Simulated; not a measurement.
Here is an unrelaxed guess for Ga3B2Sb5.

```cif
data_structure
_symmetry_space_group_name_H-M 'I-4m2'
_symmetry_Int_Tables_number 119
_cell_length_a 3.9720
_cell_length_b 3.9720
_cell_length_c 28.0865
_cell_angle_alpha 90.000
_cell_angle_beta 90.000
_cell_angle_gamma 90.000
_cell_volume 443.12
loop_
_atom_site_label
_atom_site_type_symbol
_atom_site_symmetry_multiplicity
_atom_site_Wyckoff_symbol
_atom_site_fract_x
_atom_site_fract_y
_atom_site_fract_z
_atom_site_occupancy
Ga1 Ga 4 e 0.50000 0.50000 0.30000 1
Ga2 Ga 2 a 0.00000 0.00000 0.00000 1
B1 B 4 e 0.00000 0.00000 0.40000 1
Sb1 Sb 4 f 0.50000 0.00000 0.35000 1
Sb2 Sb 4 f 0.00000 0.50000 0.45000 1
Sb3 Sb 2 c 0.00000 0.50000 0.25000 1
```

Level of theory: DFT PBE, scalar-relativistic, plane waves, PAW. Cutoff 420 eV; k points 6×6×6 on the computed 10-atom cell (Γ-centred); Gaussian smearing, width 0.10 eV; no spin polarisation.

Formation energies are uncorrected and refer to the elements' standard structures at the same level.

Task: How far from equilibrium is it?

Result: The pressure is 11.8 GPa (the mean over three directions, positive in compression), the largest force is 3.46 eV/Å, and the energy is +0.43 eV/atom against the elements. The shortest distance is 2.43 Å.

Task: Is it a good guess?

Result: A rough one: relaxing gains about 0.24 eV/atom (the start's value is from the coarse mesh, so the gain is rough) in 10 ionic steps and ends at +0.19 eV/atom on the finer mesh. The symmetry stays I-4m2 (No. 119). The volume per atom grows by 12.4 %, from 22.2 to 24.9 Å³. The shortest distance goes from 2.43 Å (B–Sb and Ga–Sb) to 2.40 Å (B–Sb). Conventional cell: a = 4.091 Å, c = 29.762 Å. Ga on a site of symmetry 2mm has 4 Sb at 2.62–2.63 Å; B has 4 Sb at 2.40 Å; Sb on a site of symmetry 2mm has 2 B at 2.40 Å and 2 Ga at 2.63 Å; 3 more sites not described.

The last run used a 14×14×14 mesh for its 10-atom cell and Gaussian smearing of 0.10 eV. Spin–orbit coupling, which can matter for Sb, is left out. The relaxation can't lower the symmetry of the start, and the grade says only how near the guess is to its own end. Symmetry constrained the relaxation, so the result can be a saddle point.

Wall-clock times with 10 atoms in the input, where recorded: PBE single point, 12 s; PBE cell relaxation (2 runs), 99 s to 9.9 min each. They ran on 4 threads of Arm Neoverse V1. Launch command: `dft run input.yaml --threads 4 --pin off --max-ram 8192MiB --backend cpu --events-out ev --progress --plain --runs-dir out`. Each time covers all that its run computed. The hosts were shared, so the times are rough. The program was a development build.
